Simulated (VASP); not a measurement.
**HgSe: single point with PBE**

The system is HgSe.

```
CELL_PARAMETERS angstrom
0.00000 2.86932 2.86932
2.86932 0.00000 2.86932
2.86932 2.86932 0.00000
ATOMIC_POSITIONS crystal
Hg 0.00000 0.00000 0.00000
Se 0.50000 0.50000 0.50000
```

The cell was built by a generator and needn't be a form met in nature.

```yaml
Program: VASP 6.6.1
Task: single point
Functional: PBE
Potentials_or_basis: VASP PAW PBE potentials, release 64 (Hg, Se)
Cutoff: 520 eV
k_mesh: 6 × 6 × 6
Occupations: fermi-dirac, width 0.02 eV
Spin: no spin polarisation
```

```json
{
 "Pressure": "1.8 GPa",
 "Band gap on the k mesh": "none (metal or under the smearing width)"
}
```

Levels at points of the mesh, in eV from the Fermi level:
```csv
k point,band 5,band 6,band 7,band 8,band 9,band 10,band 11,band 12,band 13,band 14
"(0.00, 0.00, 0.00)",-6.34,-6.34,-1.26,-1.04,-1.04,-1.04,9.25,9.25,9.25,9.85
"(0.50, 0.00, 0.00)",-6.07,-6.07,-5.11,0.20,0.20,2.86,4.58,5.18,5.18,11.57
"(0.50, 0.50, 0.00)",-5.98,-5.50,-4.38,-2.42,-2.42,-2.09,6.19,9.44,10.23,10.23
```

Run time: 7.1 s on 1 thread of Intel(R) Xeon(R) 6975P-C (Granite Rapids) (shared host), peak memory 0.16 GiB.

The run has no spin-orbit coupling, so splittings on Hg are missing.
